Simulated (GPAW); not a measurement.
Wanted: an ASE script for a GPAW 26.7.0 run.

| Property | Result |
| --- | --- |
| Task | band structure |
| Functional | optB88-vdW |
| Potentials or basis | GPAW PAW data sets (gpaw-data 1.2.1) |
| Cutoff | 800 eV |
| Basis | pw |
| k mesh | 6 × 6 × 5 |
| Occupations | fermi-dirac, width 0.05 eV |
| Spin | no spin polarisation |
| Maxiter | 150 |
| older calculator (legacy_gpaw) | yes |
| Band path | GXMGZRAZ,XR,MA |
| Band points | 80 |

Crystal: CuO.

```
CELL_PARAMETERS angstrom
3.42205 0.00000 0.00000
0.00000 3.42205 0.00000
0.00000 0.00000 4.26046
ATOMIC_POSITIONS crystal
Cu 0.00000 0.50000 0.00000
Cu 0.50000 0.00000 0.50000
O 0.00000 0.00000 0.25000
O 0.00000 0.00000 0.75000
```

Measurements of this composition are mostly on another form, of space group No. 15.

One way to write it, as run:

run.py

```python
from ase import Atoms
from ase.dft.bandgap import bandgap
from ase.io import write
from gpaw import GPAW, PW

atoms = Atoms(['Cu', 'Cu', 'O', 'O'],
              cell=[[3.42205097, 0.0, 0.0],
                    [0.0, 3.42205097, 0.0],
                    [0.0, 0.0, 4.26046148]],
              scaled_positions=[[0.0, 0.5, 0.0],
                                [0.5, 0.0, 0.5],
                                [0.0, 0.0, 0.25],
                                [0.0, 0.0, 0.75]],
              pbc=True)

calc = GPAW(mode=PW(800),
            xc={'name': 'optB88-vdW', 'backend': 'libvdwxc'},
            kpts={'size': (6, 6, 5), 'gamma': True},
            occupations={'name': 'fermi-dirac', 'width': 0.05},
            nbands=33,
            convergence={'density': 1e-05, 'energy': 1e-05},
            maxiter=150,
            legacy_gpaw=True,
            txt='gpaw.txt')
atoms.calc = calc
energy = atoms.get_potential_energy()
forces = atoms.get_forces()
calc.write('gs.gpw')
write('result.traj', atoms)
print(f'Energy: {energy:.6f} eV')
print('Forces (eV/A):')
print(forces.round(4))
print('Fermi level:', round(calc.get_fermi_level(), 4), 'eV')
print(f'Gap: {bandgap(calc)[0]:.4f} eV, direct: {bandgap(calc, direct=True)[0]:.4f} eV')

path = atoms.cell.bandpath('GXMGZRAZ,XR,MA', npoints=80, eps=1e-4)
bs_calc = calc.fixed_density(kpts=path, symmetry='off', nbands=47,
                             convergence={'bands': 'CBM+6.0', 'eigenstates': 1e-6}, txt='bands.txt')
bs = bs_calc.band_structure()
bs.write('bs.json')
print(f'Gap on the path: {bandgap(bs_calc)[0]:.4f} eV')
```

Potentials or basis: GPAW PAW data sets (gpaw-data 1.2.1), pw.

The run is started by

```sh
$ OMP_NUM_THREADS=1 python run.py
```

Results of the run:

| Item | Value |
| --- | --- |
| Band gap along the path | none (metal or under the smearing width) |

Caveat: the PAW data sets were made with another functional, which shifts forces and pressure a little; the run has no spin polarisation; semilocal functionals often make such compounds metallic where correlation or magnetic order opens a gap, which also shifts bond lengths.

It took 2.1 min on 1 thread of Arm Neoverse V2, with other jobs on the host, peak memory 0.53 GiB.
